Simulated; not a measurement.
# CaCl2: the cell at several levels of theory

The task here is to estimate one member of a computed series from the others.

Program: an electronic-structure code. PAW datasets, plane waves, zero pressure. Spin-unpolarised throughout. Whether this structure exists isn't addressed.

## Starting point

In-plane lattice: a = 3.514 Å, b = 3.514 Å, γ = 120.0°; thickness between the outer nuclei 3.43 Å. Ca has 6 Cl at 2.66 Å; Cl has 3 Ca at 2.66 Å.

As a file:

```
CELL_PARAMETERS angstrom
3.51357 0.00000 0.00000
-1.75679 3.04284 0.00000
0.00000 0.00000 18.00000
ATOMIC_POSITIONS crystal
Ca 0.33333 0.66667 0.50000
Cl 0.66667 0.33333 0.59529
Cl 0.66667 0.33333 0.40471
```
Periodic in the plane only; c spans the vacuum.

The first run:

Input file input.yaml:

```yaml
crystal:
  lattice:
    - [3.51357184, 0.0, 0.0]
    - [-1.75678592, 3.0428424715, 0.0]
    - [0.0, 0.0, 18.0]
  atoms:
    - { symbol: Ca, position: [0.3333333333, 0.6666666667, 0.5] }
    - { symbol: Cl, position: [0.6666666667, 0.3333333333, 0.5952937244] }
    - { symbol: Cl, position: [0.6666666667, 0.3333333333, 0.4047062756] }
  periodic: [true, true, false]
kpoints:
  mp_grid: { grid: [12, 12, 1] }
hamiltonian:
  xc: pbe
scf:
  occupations: { method: fermi_dirac, width: 0.02 }
relax:
  f_tol: 0.005
  cell: {}
```

Among the steps run: Relaxing with PBE; Relaxation with r2SCAN; Relaxing with PBEsol; LDA: cell and atoms; HSE06: cell and atoms.

One of the session's tables, all rows but one given; the rest of the session is left out.

It belongs to the step «The cells side by side». 

| level | a (Å) | area (Å²/atom) |
| --- | --- | --- |
| PBE | 3.935 | 4.471 |
| r2SCAN | 3.906 | 4.403 |
| PBEsol | 3.865 | 4.312 |
| LDA | 3.789 | 4.145 |
| HSE06 | ? | ? |

**Question.** Estimate the row for HSE06.

The run gave: a (Å): 3.930; area (Å²/atom): 4.459. In the column «a (Å)» it lies between r2SCAN (3.906) and PBE (3.935).

In words: From the start to the first minimum the area moved by +25.5 %. The area runs from LDA (least) to PBE (most), a spread of 7.9 %, or 3.9 % in length if all axes shared it alike. The meshes differ: PBE 12×12×1, r2SCAN 6×6×1, PBEsol 6×6×1, LDA 6×6×1, HSE06 6×6×1.

Limits of these values: Warnings in the runs' records: band table not solved further, slab cell height set, xc potential rough in thin density.

Wall times with 3 atoms in the input: PBE relaxation, 27 s; r2SCAN relaxation, 35 s; PBEsol relaxation, 39 s; LDA relaxation, 50 s; HSE06 relaxation, 2.5 min. They ran on one NVIDIA H100 GPU, with 2 threads of AMD EPYC 7R13 (Zen 3). This isn't a like-for-like benchmark. The hosts were shared with other jobs. The program was a development build.
